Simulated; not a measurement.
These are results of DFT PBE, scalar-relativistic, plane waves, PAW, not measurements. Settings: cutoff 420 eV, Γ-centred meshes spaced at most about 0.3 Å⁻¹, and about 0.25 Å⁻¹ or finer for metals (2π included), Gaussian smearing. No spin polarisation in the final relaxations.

These are static total energies at zero pressure.

Two forms of AlPd2 were relaxed alike.

A.

```yaml
crystal:
  lattice:
    - [5.33891, 0.00000, 0.00000]
    - [0.00000, 5.33891, 0.00000]
    - [0.00000, 0.00000, 3.94202]
  atoms:
    - { symbol: Al, position: [0.00000, 0.00000, 0.00000] }
    - { symbol: Al, position: [0.50000, 0.50000, 0.50000] }
    - { symbol: Pd, position: [0.31229, 0.31229, 0.00000] }
    - { symbol: Pd, position: [0.18771, 0.81229, 0.50000] }
    - { symbol: Pd, position: [0.68771, 0.68771, 0.00000] }
    - { symbol: Pd, position: [0.81229, 0.18771, 0.50000] }
```

B.

```yaml
crystal:
  lattice:
    - [4.43811, 0.00000, 0.00000]
    - [-2.21905, 3.84351, 0.00000]
    - [0.00000, 0.00000, 2.73650]
  atoms:
    - { symbol: Al, position: [0.00000, 0.00000, 0.00000] }
    - { symbol: Pd, position: [0.66667, 0.33333, 0.50000] }
    - { symbol: Pd, position: [0.33333, 0.66667, 0.50000] }
```

Task: Which would you expect to be lower, and how large is the difference?

Result: B is lower, by 218 meV/atom. A has the rutile type, space group P4_2/mnm (No. 136), 18.7 Å³/atom and no gap on its mesh; B has space group P6/mmm (No. 191), 15.6 Å³/atom and no gap. Counting all near atoms (those within 1.25 times the shortest distance at each site; a plus sign parts nearer from farther groups), A has Al 6, Pd 3+1 and B has Al 14, Pd 11. The denser one is the lower, and pressure would at first widen the difference. In A, Al has 6 Pd at 2.36–2.43 Å; around Pd lie 3 Al at 2.36–2.43 Å and 1 Pd at 2.83 Å. In B, around Al lie 2 Al at 2.74 Å and 12 Pd at 2.90 Å; Pd is surrounded by 3 Pd at 2.56 Å, 2 Pd at 2.74 Å and 6 Al at 2.90 Å. Both come from invented guesses.

Cells relaxed within their symmetry can be saddle points.

Of two of the runs behind this (PBE cell relaxation; inputs of 3 to 6 atoms), the shorter took 38 s of wall time and the longer 83 s, on one thread of Intel Xeon Platinum 8259CL (Skylake/Cascade Lake). Launch command: `dft run input.yaml --threads 1 --pin off --max-ram 2560MiB --backend cpu --events-out ev --progress --plain --runs-dir out`. The hosts were shared, so the times are rough. The program was a development build.
